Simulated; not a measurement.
An input:

```yaml
crystal:
  lattice:
    - [-2.4987190472, 2.312399561, 1.3785598116]
    - [2.312399561, -2.4987190472, 1.3785598116]
    - [2.9337809131, 2.9337809131, -1.7198042919]
  atoms:
    - { symbol: Ga, position: [0.9895002064, 0.0104997936, 1.0] }
    - { symbol: Ga, position: [0.7604997936, 0.2395002064, 0.5] }
hamiltonian:
  xc: pbe
  pseudopotentials:
    kind: paw
    paw:
      Ga: "pseudopotentials/Ga.paw"
basis:
  ecutwfc: 420
  fft_grid_basis: typed
kpoints:
  mp_grid: { grid: [15, 15, 9], shift: [0, 0, 0] }
magnetization:
  spin_polarized: false
scf:
  occupations: { method: fermi_dirac, width: 0.1 }
  lower_state_search: "off"
output:
  stress: true
```

Output

```
Engine: dft, x86_64-unknown-linux-gnu
Pseudopotentials: kind: paw
Pseudopotential: Ga, paw, valence charge 13, recommended cutoff 420 eV (normal) 
Functional definition: PBE
  parameter kappa = 0.804
  parameter beta = 0.06672455060314922
  exchange = pbe_x(kappa = kappa, mu = beta*pi^2/3)
  correlation = pbe_c(beta = beta)
Crystal: 2 atoms, lattice volume = 37.374 Å³
Basis set: ecut = 420 eV, 741 PW (Γ)
Bands: 17, of which v1, the nominal top of the filled ones, is band 13 counted from 1 (12 counted from 0)
Symmetry: 4 space group operations
Space group: C2/c (ITA 15), of the structure as read, at distance tolerance 3.3e-5 Å
k-points: 544 of 2025
Non-local potential: Ga, projectors of the file, l = 0: 2, l = 1: 2, l = 2: 3, l = 3: 1
PAW form: soft (Blöchl's): semilocal exchange-correlation on the pseudo side does not see the compensation charge
PAW one-centre angular grid: Ga, 590 points (default); XC on 64 Gauss nodes
Initial density: superposition of atomic densities (neutral atoms: chi_scale 0, normalization atom), corrected by the library's trained network
Initial wavefunctions: pseudopotential atomic-orbital guess
Functional: x = pbe(κ = 0.804, μ = 0.2195149727645171), c = pbe(β = 0.06672455060314922)
SCF iter   1: F=—  HF=-7565.970329 eV  |F-HF|=—  |Δ(HF+E_count)|=         —  Δρ=1.15e-3  dr2=3.40e-4  ethr=1.77e-3  ⟨swp⟩=5.1  Hψ=42377  notcnv=0
SCF iter   2: F=—  HF=-7565.969953 eV  |F-HF|=—  |Δ(HF+E_count)|=   3.76e-4  Δρ=8.86e-4  dr2=1.73e-4  ethr=1.31e-6  ⟨swp⟩=2.0  Hψ=19166  notcnv=0
SCF iter   3: F=—  HF=-7565.969965 eV  |F-HF|=—  |Δ(HF+E_count)|=   1.21e-5  Δρ=4.53e-4  dr2=5.97e-5  ethr=6.64e-7  ⟨swp⟩=2.0  Hψ=14677  notcnv=0
SCF iter   4: F=—  HF=-7565.969991 eV  |F-HF|=—  |Δ(HF+E_count)|=   2.62e-5  Δρ=2.13e-4  dr2=7.10e-6  ethr=2.30e-7  ⟨swp⟩=3.0  Hψ=16426  notcnv=0
SCF iter   5: F=—  HF=-7565.969983 eV  |F-HF|=—  |Δ(HF+E_count)|=   8.81e-6  Δρ=5.50e-5  dr2=5.28e-7  ethr=2.73e-8  ⟨swp⟩=2.0  Hψ=15979  notcnv=0
SCF iter   6: F=—  HF=-7565.969983 eV  |F-HF|=—  |Δ(HF+E_count)|=   1.99e-7  Δρ=2.00e-5  dr2=7.67e-8  ethr=3.85e-10  ⟨swp⟩=2.8  Hψ=37427  notcnv=0
SCF iter   7: F=-7565.969983 eV  HF=-7565.969983 eV  |F-HF|=4.92e-9  |Δ(HF+E_count)|=   6.08e-8  Δρ=3.52e-6  dr2=3.27e-9  ethr=2.95e-10  ⟨swp⟩=4.0  Hψ=32587  notcnv=0
SCF 1 converged in 7 iterations: F = -7565.969983 eV  dr2 = 3.27e-9
SCF converged after 7 iterations
Free energy (F): -7565.969983 eV
Harris-Foulkes:  -7565.969983 eV  (|F-HF|=4.92e-9)
Internal energy: -7565.945075 eV  (E = F + TS)
E sigma→0 (E₀):  -7565.957529 eV
Entropy (-TS):   -0.024908 eV (-12.454 meV/atom)
Fermi energy:    9.751479 eV
--- Per-component energies (eV) ---
  E_band       = -69.983921
  E_kinetic    = 230.112285
  E_local      = -3596.075627  (includes V_loc(G=0)·N_el)
  E_nonlocal   = 844.261473
  E_hartree    = 1689.807443
  E_xc         = -139.125487
  E_vxc        = -116.802881  (∫ρ·V_xc dr)
  E_paw        = -3970.967869  (= ΣΔE_a)
  E_vpaw       = -811.090680  (= ΣTr[D̂ρ^β])
  E_aug_tail   = -0.000216  (compensation charges beyond the density's cutoff)
  E_ewald      = -2623.957077
  E_smearing   = -0.024908  (= −TS)
  E_closure    = 0.000000  (closes the sum)
  Σ components = -7565.969983   (vs F -7565.969983, Δ=0.00e0)
--- Stress (GPa, compression-positive) ---
        2.426396       0.077877       0.089618
        0.077877       2.426396       0.089618
        0.089618       0.089618       2.014754
  P = ⅓ Tr σ = 2.2892 GPa (22.892 kbar)
```

Command:

```sh
dft run input.yaml --threads 1 --pin off --max-ram 3584MiB --backend cpu --events-out ev --progress --plain --runs-dir out
```

On 1 thread of Intel(R) Xeon(R) Platinum 8259CL CPU @ 2.50GHz (Skylake/Cascade Lake) (shared host) this took about 34 s of wall time and 31 s of CPU time.
